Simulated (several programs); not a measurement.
## Many methods on one cell: MgI2 (2H monolayer)

MgI2 (2H monolayer), relaxed with r2SCAN in the unnamed code, was computed with several methods. The sheet's in-plane cell has a = 4.086 Å, b = 4.086 Å (γ = 120.0°), and its outermost atoms lie 3.68 Å apart along the normal. Mg is surrounded by 6 I at 2.99 Å; I is surrounded by 3 Mg at 2.99 Å. Note: simulated data, non-magnetic, for a generated structure that need not be the stable one.

```xyz
3
Lattice="4.0861 0.0000 0.0000 -2.0430 3.5386 0.0000 0.0000 0.0000 30.9077" Properties=species:S:1:pos:R:3 pbc="T T F"
Mg    0.0000    2.3591    9.0000
I     2.0430    1.1795   10.8409
I     2.0430    1.1795    7.1591
```
Two periodic directions, a and b.

Gaps and times are for a single point on this cell. Times are rough, from shared hosts (AMD EPYC 7R13 Processor; Arm Neoverse V1; NVIDIA H100 80GB HBM3), and each method has its own mesh and cell size. PM6 (MOPAC), PM7 (MOPAC), GFN1-xTB (tblite), GFN2-xTB (tblite) treat a cluster of cells at its zone centre, which samples few k points: where these miss a band edge, the gap comes out too large for that reason alone. Gaps from k meshes are read at a limited set of points (mesh, symmetry points, PBE's band edges), so each method's own least gap may be somewhat smaller. xTB and the PM methods were fitted mostly to molecules, and can miss a solid's gap by electronvolts. Minimal bases can be far off for gaps. Times of the plane-wave ladder aren't listed, since it ran on unlike processors and cards. GLLB-SC's gap includes the derivative discontinuity. d marks a direct gap, i an indirect one (no mark: not told apart), a dash a value that wasn't computed or didn't pass its checks.

```json
{"method": "GFN1-xTB (tblite)", "kind": "tight binding", "gap (eV)": "2.20", "atoms computed": "cluster", "processor time": "–"}
{"method": "PM7 (MOPAC)", "kind": "semi-empirical", "gap (eV)": "8.66", "atoms computed": "cluster", "processor time": "–"}
{"method": "GFN2-xTB (tblite)", "kind": "tight binding", "gap (eV)": "3.77", "atoms computed": "cluster", "processor time": "–"}
{"method": "PM6 (MOPAC)", "kind": "semi-empirical", "gap (eV)": "5.90", "atoms computed": "cluster", "processor time": "–"}
{"method": "PBE/single zeta (GPAW)", "kind": "small basis", "gap (eV)": "2.91 d", "atoms computed": "3", "processor time": "–"}
{"method": "light PBE (260 eV and a coarse mesh)", "kind": "light plane-wave", "gap (eV)": "2.99 i", "atoms computed": "3", "processor time": "6 s"}
{"method": "PBE+SOC", "kind": "semilocal", "gap (eV)": "2.61 i", "atoms computed": "3", "processor time": "–"}
{"method": "LDA", "kind": "semilocal", "gap (eV)": "2.85 i", "atoms computed": "3", "processor time": "–"}
{"method": "PBE", "kind": "semilocal", "gap (eV)": "2.98 i", "atoms computed": "3", "processor time": "–"}
{"method": "HSE06", "kind": "hybrid", "gap (eV)": "3.88 i", "atoms computed": "3", "processor time": "–"}
{"method": "PBE0", "kind": "hybrid", "gap (eV)": "4.59 i", "atoms computed": "3", "processor time": "–"}
{"method": "r2SCAN", "kind": "semilocal", "gap (eV)": "3.56 i", "atoms computed": "3", "processor time": "–"}
{"method": "r2SCANh", "kind": "hybrid", "gap (eV)": "4.11 i", "atoms computed": "3", "processor time": "–"}
{"method": "GLLB-SC (GPAW)", "kind": "model potential", "gap (eV)": "5.31", "atoms computed": "3", "processor time": "–"}
{"method": "Hartree-Fock", "kind": "exact exchange", "gap (eV)": "9.45 d", "atoms computed": "3", "processor time": "–"}
{"method": "HSE06+SOC", "kind": "hybrid", "gap (eV)": "3.48 i", "atoms computed": "3", "processor time": "–"}
```

Against HSE06 (3.88 eV) and with closed or daggered gaps left aside, the nearest gap at the points sampled is that of GFN2-xTB (tblite) (-0.11 eV) and the farthest that of Hartree-Fock (+5.57 eV). HSE06 is only a yardstick of convenience, and nearness to it can be luck.

Only the rows marked +SOC include spin-orbit coupling.
